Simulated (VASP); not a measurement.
# ZrO$_{2}$ (strained fluorite), PBE single-point calculation: the unnamed code's output and VASP's

```cif
data_structure
_symmetry_space_group_name_H-M 'P 1'
_symmetry_Int_Tables_number 1
_cell_length_a 3.5988
_cell_length_b 3.6898
_cell_length_c 3.6898
_cell_angle_alpha 58.374
_cell_angle_beta 60.813
_cell_angle_gamma 60.813
_cell_volume 34.60
loop_
_atom_site_label
_atom_site_type_symbol
_atom_site_fract_x
_atom_site_fract_y
_atom_site_fract_z
_atom_site_occupancy
Zr1 Zr 0.00000 0.00000 0.00000 1
O1 O 0.25000 0.25000 0.25000 1
O2 O 0.75000 0.75000 0.75000 1
```

The unnamed code printed

```
SCF 1 converged in 6 iterations: F = -5323.723079 eV  dr2 = 1.10e-9
  greatest PAW one-centre occupation: 0.995 electrons in one spin orbital (limit 2), on the Zr atom at site 0 (counted from 0), in its partial waves of l = 0
NSCF: frozen V_eff on 6 k-points
SCF converged after 6 iterations
Free energy (F): -5323.723079 eV
Harris-Foulkes:  -5323.723079 eV  (|F-HF|=1.50e-10)
Internal energy: -5323.723079 eV  (E = F + TS)
E sigma→0 (E₀):  -5323.723079 eV
Fermi energy:    12.964833 eV
--- Per-component energies (eV) ---
  E_band       = -78.911344
  E_kinetic    = 683.625302
  E_local      = -1176.557302  (includes V_loc(G=0)·N_el)
  E_nonlocal   = 171.036229
  E_hartree    = 386.979974
  E_xc         = -310.978687
  E_vxc        = -381.503596  (∫ρ·V_xc dr)
  E_paw        = -3268.421742  (= ΣΔE_a)
  E_vpaw       = -149.476415  (= ΣTr[D̂ρ^β])
  E_aug_tail   = 0.004961  (compensation charges beyond the density's cutoff)
  E_ewald      = -1809.411815
  E_smearing   = -0.000000  (= −TS)
  E_closure    = 0.000000  (closes the sum)
  Σ components = -5323.723079   (vs F -5323.723079, Δ=0.00e0)
--- Forces (eV/Å), atoms counted from 1 ---
  atom   1  Zr     0.00000000    -0.00000000     0.00000000
  atom   2  O     -0.00000000     0.00000000     0.00000000
  atom   3  O      0.00000000     0.00000000    -0.00000000
  max |Σ_I F_I| component: 3.47e-18 eV/Å
--- Stress (GPa, compression-positive) ---
      -20.671551       0.000000       0.000000
        0.000000      -0.513208      -0.000000
        0.000000       0.000000      -0.513208
  P = ⅓ Tr σ = -7.2327 GPa (-72.327 kbar)
--- Band table (eV; the first three rows and the last of 59) ---
  k-point 0: bands = ["-36.9369", "-14.7558", "-14.7558", "-14.7303", "-6.5829", "-4.1769", "6.4324", "6.4324", "6.4674", "10.4948", "11.0795", "11.0795", "14.3422", "14.8015", "17.6551", "20.1096"]
  k-point 1: bands = ["-36.9316", "-14.8366", "-14.7627", "-14.7466", "-6.3941", "-4.3171", "6.5815", "6.5870", "6.8262", "10.2273", "10.7351", "10.8030", "14.6381", "15.0244", "18.1178", "19.6713"]
  k-point 2: bands = ["-36.9189", "-15.0346", "-14.7791", "-14.7714", "-5.9729", "-4.5857", "6.9040", "6.9604", "7.7320", "9.6915", "10.1280", "10.2877", "15.1174", "15.2966", "17.8587", "19.5473"]
  k-point 58: bands = ["-36.8867", "-15.1384", "-15.1384", "-14.8601", "-5.0041", "-5.0041", "6.7954", "6.8096", "8.9508", "8.9508", "10.3891", "11.4253", "15.3540", "15.9923", "17.4868", "17.4868"]
```

Datasets and cutoffs are each program's own. VASP's cell holds 24 valence electrons and the unnamed code's 24. The unnamed code's stress includes a Pulay correction; VASP's doesn't.

Q: What does VASP give for the same cell and level of theory?

A: gap between bands v and c 2.76 eV; least direct gap 3.25 eV; pressure -7.0 GPa.

From OUTCAR

```
k-points           NKPTS =     59   k-points in BZ     NKDIM =     59   number of bands    NBANDS=     19

   NELECT =      24.0000    total number of electrons

   dimension x,y,z NGX =    28 NGY =   28 NGZ =   28
   dimension x,y,z NGXF=    56 NGYF=   56 NGZF=   56

  energy-cutoff  :      520.00
  volume of cell :       34.60
      direct lattice vectors                 reciprocal lattice vectors
     0.000000000  2.544713587  2.544713587    -0.187129302  0.196485767  0.196485767
     2.671949267  0.000000000  2.544713587     0.187129302 -0.196485767  0.196485767
     2.671949267  2.544713587  0.000000000     0.187129302  0.196485767 -0.196485767

 k-points in reciprocal lattice and weights: KPOINTS created by Atomic Simulation Env
   0.00000000  0.00000000  0.00000000       0.002
   0.12500000  0.00000000  0.00000000       0.016
   0.25000000  0.00000000  0.00000000       0.016
   0.37500000  0.00000000  0.00000000       0.016
   0.50000000  0.00000000  0.00000000       0.008
   0.12500000  0.12500000  0.00000000       0.008
   0.25000000  0.12500000  0.00000000       0.031
   0.37500000  0.12500000  0.00000000       0.031
   ...

 E-fermi :   7.2897

 k-point     1 :       0.0000    0.0000    0.0000
  band No.  band energies     occupation
      1     -41.6359      2.00000
      2     -19.4571      2.00000
      3     -19.4571      2.00000
      4     -19.4296      2.00000
      5     -11.2755      2.00000
      6      -8.8720      2.00000
      7       1.7385      2.00000
      8       1.7385      2.00000
      9       1.7730      2.00000
     10       5.8010      2.00000
     11       6.3879      2.00000
     12       6.3879      2.00000
     13       9.6428      0.00000
     14      10.1019      0.00000
     15      12.9613      0.00000
     16      15.4186      0.00000
     17      15.4595      0.00000
     18      15.4595      0.00000
     19      20.4737      0.00000

 k-point     2 :       0.1250    0.0000    0.0000
  band No.  band energies     occupation
      1     -41.6306      2.00000
      2     -19.5373      2.00000
      3     -19.4640      2.00000
      4     -19.4463      2.00000
      5     -11.0872      2.00000
      6      -9.0124      2.00000
      7       1.8877      2.00000
      8       1.8930      2.00000
      9       2.1324      2.00000
     10       5.5337      2.00000
     11       6.0428      2.00000
     12       6.1105      2.00000
     13       9.9399      0.00000
     14      10.3261      0.00000
     15      13.4236      0.00000
     16      14.9801      0.00000
     17      15.2447      0.00000
     18      15.2448      0.00000
     19      20.2895      0.00000

 k-point     3 :       0.2500    0.0000    0.0000
  band No.  band energies     occupation
      1     -41.6179      2.00000
      2     -19.7348      2.00000
      3     -19.4803      2.00000
      4     -19.4712      2.00000
      5     -10.6668      2.00000
      6      -9.2811      2.00000
      7       2.2099      2.00000
      8       2.2665      2.00000
      9       3.0382      2.00000
     10       4.9980      2.00000
     11       5.4343      2.00000
     12       5.5940      2.00000
     13      10.4213      0.00000
     14      10.6001      0.00000
     15      13.1634      0.00000
     16      14.8557      0.00000
     17      14.8747      0.00000
     18      15.3184      0.00000
     19      19.5455      0.00000

 k-point     4 :       0.3750    0.0000    0.0000
  band No.  band energies     occupation
      1     -41.6052      2.00000
      2     -19.9197      2.00000
      3     -19.4966      2.00000
      4     -19.4950      2.00000
      5     -10.3816      2.00000
      6      -9.3682      2.00000
      7       2.4973      2.00000
      8       2.6673      2.00000
      9       3.9130      2.00000
     10       4.4883      2.00000
     11       5.1277      2.00000
     12       5.2311      2.00000
     13      10.5278      0.00000
     14      10.6022      0.00000
     15      12.4513      0.00000
     16      14.6628      0.00000
     17      14.6670      0.00000
     18      15.7827      0.00000
     19      19.4937      0.00000

 k-point     5 :       0.5000    0.0000    0.0000
  band No.  band energies     occupation
      1     -41.5999      2.00000
      2     -19.9929      2.00000
      3     -19.5047      2.00000
      4     -19.5033      2.00000
      5     -10.3437      2.00000
      6      -9.3105      2.00000
      7       2.5972      2.00000
      8       2.8350      2.00000
      9       4.2552      2.00000
     10       4.2767      2.00000
     11       5.0865      2.00000
     12       5.1257      2.00000
     13      10.3984      0.00000
     14      10.5846      0.00000
     15      12.2976      0.00000
     16      14.6399      0.00000
     17      14.6412      0.00000
     18      15.5449      0.00000
     19      19.9522      0.00000

 ...

  Total       -4.4017811     -0.0518168     -0.0518168      0.0000000      0.0000000      0.0000000
  in kB     -203.7994499     -2.3990810     -2.3990810      0.0000000      0.0000000      0.0000000
  external PRESSURE =     -69.5325373 kB  Pullay stress =       0.0000000 kB

 POSITION                                       TOTAL-FORCE (eV/Angst)
 -----------------------------------------------------------------------------------
      0.00000      0.00000      0.00000        -0.000000      0.000000     -0.000000
      1.33597      1.27236      1.27236         0.000000      0.000000      0.000000
      4.00792      3.81707      3.81707        -0.000000     -0.000000     -0.000000
 -----------------------------------------------------------------------------------
    total drift:                                0.000000      0.000000      0.000000

  FREE ENERGIE OF THE ION-ELECTRON SYSTEM (eV)
  ---------------------------------------------------
  free  energy   TOTEN  =       -28.4749017326 eV

  energy  without entropy=      -28.4749017326  energy(sigma->0) =      -28.47490173
```

The PBE single point behind this (3 atoms in its input) needed 70 s of wall time on one MPI rank of Intel Xeon Platinum 8488C. The command was `mpirun -np 1 vasp_std`. The host was shared with other jobs, which can slow a run.
